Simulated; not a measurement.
Input

```yaml
crystal:
  lattice:
    - [4.321690447, 0.0, 0.0]
    - [0.0, 4.321690447, 0.0]
    - [0.0, 0.0, 4.321690447]
  atoms:
    - { symbol: Fe, position: [0.0, 1.0, 0.0] }
    - { symbol: Fe, position: [0.5, 0.5, 0.5] }
    - { symbol: Fe, position: [0.25, 1.0, 0.5] }
    - { symbol: Fe, position: [0.75, 0.0, 0.5] }
    - { symbol: Fe, position: [0.5, 0.25, 0.0] }
    - { symbol: Fe, position: [0.5, 0.75, 0.0] }
    - { symbol: Fe, position: [1.0, 0.5, 0.25] }
    - { symbol: Fe, position: [1.0, 0.5, 0.75] }
hamiltonian:
  xc: pbesol
  pseudopotentials:
    kind: paw
    paw:
      Fe: "pseudopotentials/Fe.paw"
basis:
  ecutwfc: 420
  fft_grid_basis: typed
kpoints:
  mp_grid: { grid: [8, 8, 8], shift: [0, 0, 0] }
magnetization:
  spin_polarized: false
scf:
  occupations: { method: fermi_dirac, width: 0.1 }
output:
  write_density: true
  write_potential: true
  elf: true
  volumetric_format: npy
```

and its output:

```
Warning: the record states the generating functional pbe (its physics header spells it `PBE`), which answers neither for hamiltonian.xc's functional nor for the pbesol family's — results may be inconsistent (PPs are generated against a specific XC)
Engine: dft, aarch64-unknown-linux-gnu
Pseudopotentials: kind: paw
Pseudopotential: Fe, paw, valence charge 16, recommended cutoff 420 eV (normal) 
Functional definition: PBEsol
  exchange = pbesol_x
  correlation = pbesol_c
Crystal: 8 atoms, lattice volume = 80.716 Å³
Basis set: ecut = 420 eV, 1575 PW (Γ)
Bands: 77, of which v1, the nominal top of the filled ones, is band 64 counted from 1 (63 counted from 0)
Symmetry: 48 space group operations
Space group: Pm-3n (ITA 223), of the structure as read, at distance tolerance 4.3e-5 Å
k-points: 35 of 512
Non-local potential: Fe, projectors of the file, l = 0: 3, l = 1: 2, l = 2: 3, l = 3: 1
PAW form: soft (Blöchl's): semilocal exchange-correlation on the pseudo side does not see the compensation charge
PAW frozen core: Fe, regenerated for the run's functional, and the local potential with it (the file was generated under x = pbe(κ = 0.804, μ = 0.2195149727645171), c = pbe(β = 0.06672455060314922))
PAW one-centre angular grid: Fe, 590 points (default); XC on 64 Gauss nodes
Initial density: superposition of atomic densities (neutral atoms: chi_scale 0, normalization atom), corrected by the library's trained network
Initial wavefunctions: pseudopotential atomic-orbital guess
Functional: x = pbesol(κ = 0.804, μ = 0.12345679012345678), c = pbesol(β = 0.046)
SCF iter   1: F=—  HF=-35589.258994 eV  |F-HF|=—  |Δ(HF+E_count)|=         —  Δρ=2.22e-2  dr2=2.65e-1  ethr=1.77e-3  ⟨swp⟩=5.0  Hψ=8057  notcnv=0
SCF iter   2: F=—  HF=-35589.224376 eV  |F-HF|=—  |Δ(HF+E_count)|=   3.46e-2  Δρ=6.74e-3  dr2=3.38e-2  ethr=2.07e-4  ⟨swp⟩=2.0  Hψ=4455  notcnv=0
SCF iter   3: F=—  HF=-35589.221992 eV  |F-HF|=—  |Δ(HF+E_count)|=   2.38e-3  Δρ=2.62e-3  dr2=5.15e-3  ethr=2.64e-5  ⟨swp⟩=1.0  Hψ=2695  notcnv=0
SCF iter   4: F=—  HF=-35589.221356 eV  |F-HF|=—  |Δ(HF+E_count)|=   6.36e-4  Δρ=3.88e-4  dr2=6.38e-5  ethr=4.02e-6  ⟨swp⟩=1.6  Hψ=2752  notcnv=0
SCF iter   5: F=—  HF=-35589.221399 eV  |F-HF|=—  |Δ(HF+E_count)|=   4.29e-5  Δρ=1.89e-4  dr2=1.46e-5  ethr=4.99e-8  ⟨swp⟩=2.1  Hψ=4942  notcnv=0
SCF iter   6: F=—  HF=-35589.221395 eV  |F-HF|=—  |Δ(HF+E_count)|=   3.64e-6  Δρ=7.14e-5  dr2=1.89e-6  ethr=1.14e-8  ⟨swp⟩=2.0  Hψ=3737  notcnv=0
SCF iter   7: F=—  HF=-35589.221395 eV  |F-HF|=—  |Δ(HF+E_count)|=   1.25e-7  Δρ=3.18e-5  dr2=6.48e-7  ethr=1.47e-9  ⟨swp⟩=1.2  Hψ=2891  notcnv=0
SCF iter   8: F=-35589.221395 eV  HF=-35589.221395 eV  |F-HF|=1.06e-9  |Δ(HF+E_count)|=   4.28e-8  Δρ=2.68e-6  dr2=3.84e-9  ethr=7.81e-11  ⟨swp⟩=2.6  Hψ=8013  notcnv=0
SCF 1 converged in 8 iterations: F = -35589.221395 eV  dr2 = 3.84e-9
SCF converged after 8 iterations
Free energy (F): -35589.221395 eV
Harris-Foulkes:  -35589.221395 eV  (|F-HF|=1.06e-9)
Internal energy: -35588.661857 eV  (E = F + TS)
E sigma→0 (E₀):  -35588.941626 eV
Entropy (-TS):   -0.559538 eV (-69.942 meV/atom)
Fermi energy:    21.334680 eV
--- Per-component energies (eV) ---
  E_band       = -1384.778961
  E_kinetic    = 2848.838160
  E_local      = -15398.324974  (includes V_loc(G=0)·N_el)
  E_nonlocal   = 1722.966034
  E_hartree    = 6512.858201
  E_xc         = -951.420538
  E_vxc        = -1230.791491  (∫ρ·V_xc dr)
  E_paw        = -10660.614252  (= ΣΔE_a)
  E_vpaw       = -2353.191818  (= ΣTr[D̂ρ^β])
  E_aug_tail   = 0.006238  (compensation charges beyond the density's cutoff)
  E_ewald      = -19664.404338
  E_core_change = 1.433613  (= ΣΔE_core)
  E_smearing   = -0.559538  (= −TS)
  E_closure    = -0.000000  (closes the sum)
  Σ components = -35589.221395   (vs F -35589.221395, Δ=0.00e0)
--- Band table (eV; the first three rows and the last of 35) ---
  k-point 0: bands = ["-65.7495", "-65.6766", "-65.6766", "-65.5574", "-65.5352", "-65.5352", "-65.5352", "-65.5275", "-32.5350", "-32.5350", "-32.4592", "-32.0448", "-32.0448", "-32.0448", "-31.9018", "-31.9018", "-31.9018", "-31.6935", "-31.6935", "-31.6935", "-31.6419", "-31.6419", "-31.6419", "-31.5951", "-31.5951", "-31.5951", "-31.5925", "-31.5925", "-31.5925", "-31.5132", "-31.5132", "-31.5132", "12.0697", "16.1631", "16.1631", "16.9654", "17.1269", "17.1269", "17.1269", "17.5360", "17.7961", "17.7961", "17.7961", "18.0686", "18.0686", "18.0686", "18.5906", "18.6000", "18.6000", "18.8914", "18.8914", "18.8914", "19.0845", "19.0845", "19.7967", "19.7967", "19.7967", "20.8256", "20.8256", "20.8256", "20.9570", "20.9570", "20.9570", "21.1305", "21.1305", "21.5579", "21.5579", "21.9367", "21.9367", "21.9367", "22.2549", "22.2549", "22.2549", "23.9309", "23.9309", "23.9309", "25.8152"]
  k-point 1: bands = ["-65.7452", "-65.6779", "-65.6727", "-65.5610", "-65.5374", "-65.5352", "-65.5352", "-65.5287", "-32.5362", "-32.5170", "-32.4462", "-32.0423", "-32.0423", "-32.0263", "-31.9093", "-31.9093", "-31.8874", "-31.6916", "-31.6888", "-31.6888", "-31.6538", "-31.6538", "-31.6438", "-31.6197", "-31.6044", "-31.5908", "-31.5908", "-31.5835", "-31.5835", "-31.5422", "-31.5142", "-31.5142", "12.2124", "16.0697", "16.2612", "16.6570", "17.1075", "17.1075", "17.4724", "17.5223", "17.7563", "17.7563", "17.8141", "17.8620", "18.1114", "18.1114", "18.3799", "18.5226", "18.8287", "18.8846", "18.8846", "18.9947", "19.1051", "19.1137", "19.8214", "19.8214", "19.8985", "20.5948", "20.8002", "20.8002", "20.8199", "21.0412", "21.0412", "21.1295", "21.4881", "21.5025", "21.5197", "21.9726", "21.9726", "21.9909", "22.1845", "22.1845", "22.2574", "23.2300", "24.0015", "24.0015", "25.7013"]
  k-point 2: bands = ["-65.7338", "-65.6821", "-65.6611", "-65.5733", "-65.5410", "-65.5352", "-65.5352", "-65.5320", "-32.5378", "-32.5079", "-32.3659", "-32.0365", "-32.0365", "-31.9735", "-31.9249", "-31.9249", "-31.8487", "-31.7075", "-31.6935", "-31.6935", "-31.6860", "-31.6585", "-31.6585", "-31.6495", "-31.6317", "-31.6132", "-31.5863", "-31.5863", "-31.5659", "-31.5659", "-31.5168", "-31.5168", "12.6303", "15.7624", "16.2940", "16.4594", "17.0738", "17.0738", "17.3642", "17.6304", "17.6304", "17.6511", "17.8089", "17.8670", "18.2102", "18.2102", "18.3728", "18.3942", "18.9937", "18.9937", "19.0064", "19.1163", "19.1562", "19.2440", "19.7648", "19.7648", "20.1405", "20.1969", "20.7028", "20.7028", "20.8055", "21.1561", "21.2387", "21.2387", "21.3539", "21.4131", "21.8693", "21.9730", "21.9730", "22.0864", "22.1884", "22.2040", "22.2040", "22.2597", "24.1542", "24.1542", "25.4124"]
  k-point 34: bands = ["-65.6134", "-65.6134", "-65.6134", "-65.6134", "-65.6134", "-65.6134", "-65.5577", "-65.5577", "-32.0971", "-32.0971", "-32.0971", "-32.0971", "-32.0971", "-32.0971", "-31.8304", "-31.8304", "-31.7998", "-31.7998", "-31.7998", "-31.7998", "-31.7998", "-31.7998", "-31.6737", "-31.6737", "-31.6737", "-31.6737", "-31.6323", "-31.6323", "-31.6323", "-31.6323", "-31.6323", "-31.6323", "16.4175", "16.4175", "16.4175", "16.4175", "16.4175", "16.4175", "16.7805", "16.7805", "17.9085", "17.9085", "17.9085", "17.9085", "18.6814", "18.6814", "18.6814", "18.6814", "18.6814", "18.6814", "19.0831", "19.0831", "19.0831", "19.0831", "19.0831", "19.0831", "20.7041", "20.7041", "20.7041", "20.7041", "20.7041", "20.7041", "21.7422", "21.7422", "21.7422", "21.7422", "21.7422", "21.7422", "21.8579", "21.8579", "21.8579", "21.8579", "22.9344", "22.9344", "22.9344", "22.9344", "22.9344"]
```

Launched by

```sh
dft run input.yaml --threads 4 --pin off --max-ram 8192MiB --backend cpu --events-out ev --progress --plain --runs-dir out
```

On 4 threads of Arm Neoverse N1 (shared host) this took about 6.6 s of wall time and 25 s of CPU time, with 0.52 GiB at the peak.
